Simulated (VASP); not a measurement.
Input of a VASP 6.6.1 run:

Contents of INCAR:

```
SYSTEM = LiBr
  PREC = Accurate
  ENCUT = 600
  EDIFF = 1E-6
  ISMEAR = 0
  SIGMA = 0.02
  LREAL = .FALSE.
  LASPH = .TRUE.
  NELM = 100
  ALGO = Fast
  ISIF = 3
  LWAVE = .FALSE.
  LCHARG = .FALSE.
  GGA = PE
  IBRION = 2
  NSW = 100
  EDIFFG = -0.01
```

KPOINTS

```
Automatic mesh
0
G
  6 6 6
  0 0 0
```

The input POSCAR:

```
LiBr
1.0
    2.0935000000      1.2086827900      3.4444644800
   -2.0935000000      1.2086827900      3.4444644800
    0.0000000000     -2.4173655800      3.4444644800
Li Br
1 1
Direct
    0.0000000000      0.0000000000      0.0000000000
    0.2487566200      0.2487566200      0.2487566200
```

Potentials or basis: VASP PAW PBE potentials, release 64 (Li_sv, Br).

The run is started by

```bash
$ cat potpaw_PBE.64/Li_sv/POTCAR potpaw_PBE.64/Br/POTCAR > POTCAR
$ mpirun -np 1 vasp_std > vasp.out
```

(1) What does it give for the band gap on the k mesh?

(2) Estimate the space group after relaxing (to 0.05 Å).

Answers

(1) 4.93 eV, direct.

(2) F-43m (No. 216).

Time and hardware: the PBE cell relaxation behind this (2 atoms in its input) took 85 s of wall time on one MPI rank of Intel Xeon Platinum 8488C (Sapphire Rapids). The host was shared with other jobs.
